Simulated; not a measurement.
Trial structures and their relaxed properties

Method: DFT r2SCAN, scalar-relativistic, plane waves, PAW. All cells share a 500 eV cutoff and Γ-centred k meshes spaced at most 0.3 Å⁻¹ (0.19 for metals, 2π included).

Each formula was placed on the sites of the named type and relaxed at zero pressure without lowering the symmetry. No run is spin-polarised. The smearing is 0.1 eV for metals and 0.01 to 0.02 eV otherwise. Energies over the elements count from the elements' standard structures at the same level, with no empirical corrections.

For metals, differences of a few meV/atom aren't resolved. Spin–orbit coupling is left out.

| formula | started on type | final group | a or a / b (Å) | c (Å) | V (Å³/atom) | E over elements (eV/atom) | gap on mesh (eV) |
| --- | --- | --- | --- | --- | --- | --- | --- |
| Ta2Se | anti-fluorite | Fm-3m | ? | ? | ? | 0.56 | 0.00 |
| As2S | Cu2Sb | P4/nmm | 4.96 | 5.13 | 21.1 | 0.30 | 0.00 |
| Ta2Se | anti-CaC2 | I4/mmm | 3.40 | 9.08 | 17.5 | 0.13 | 0.00 |
| Hf2S | Cu2Sb | P4/nmm | ? | ? | ? | -0.66 | 0.00 |
| CsAl3 | BiF3 (D0_3) | Fm-3m | 7.50 | 7.50 | 26.4 | 0.72 | 0.00 |

(1) Cell and volume of Ta2Se on the anti-fluorite type?

(2) Cell and volume of Hf2S on the Cu2Sb type?

Answers

(1) a = 6.10 Å, c = 6.10 Å, V = 18.9 Å³/atom

(2) a = 3.82 Å, c = 7.26 Å, V = 17.7 Å³/atom

Run times: 12 timed runs behind this took 4.1 s to 11 min of wall time each (median 45 s), on 1 to 10 threads of various Arm Neoverse and Intel Xeon processors (where recorded). Launch command of the longest: `dft run input.yaml --threads 1 --pin off --max-ram 3072MiB --backend cpu --events-out ev --progress --plain --runs-dir out`. Some hosts were shared, so the times are rough. The program was a development build.
